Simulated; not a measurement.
Crystal: TiTe.

```xyz
2
Lattice="0.0000 3.3106 3.3106 3.3106 0.0000 3.3106 3.3106 3.3106 0.0000" Properties=species:S:1:pos:R:3 pbc="T T T"
Ti    0.0000    0.0000    0.0000
Te    1.6553    1.6553    1.6553
```

The cell comes from a database or a generator and needn't be the stable form of this composition.

Base run:

| Item | Value |
| --- | --- |
| Program | unnamed code |
| Functional | PBE |
| Potentials or basis | built-in PAW |
| Cutoff | 420 eV |
| Density cutoff | 1680 eV |
| k mesh | 7 × 7 × 7 |
| Occupations | fermi-dirac, width 0.05 eV |
| Spin | no spin polarisation |

Its results: band gap on the k mesh none (metal or under the smearing width); pressure -6.2 GPa.

Q: The run is repeated on the same cell with these changes: functional from PBE to r2SCAN; cutoff from 420 eV to 500 eV; density cutoff from 1680 eV to 2000 eV. What comes out?

A: Band gap on the k mesh none (metal or under the smearing width); pressure -7.1 GPa.

Caveats: the PAW data sets come from PBE, with cores solved anew for the run's functional, which leaves a small shift of forces and pressure (some runs); the density of states is complete only up to the lowest level of the last band computed (some runs).

Not every run made on this cell is shown here.

Time and hardware: of two timed runs behind this (inputs of 2 atoms), the shorter needed 2.4 s of wall time and the longer 9 s, on 1 to 2 threads of Arm Neoverse V2 or Intel Xeon at 2.3 GHz. Of these: PBE single point, 2.4 s on one thread. The hosts were shared, and the program was a development build.
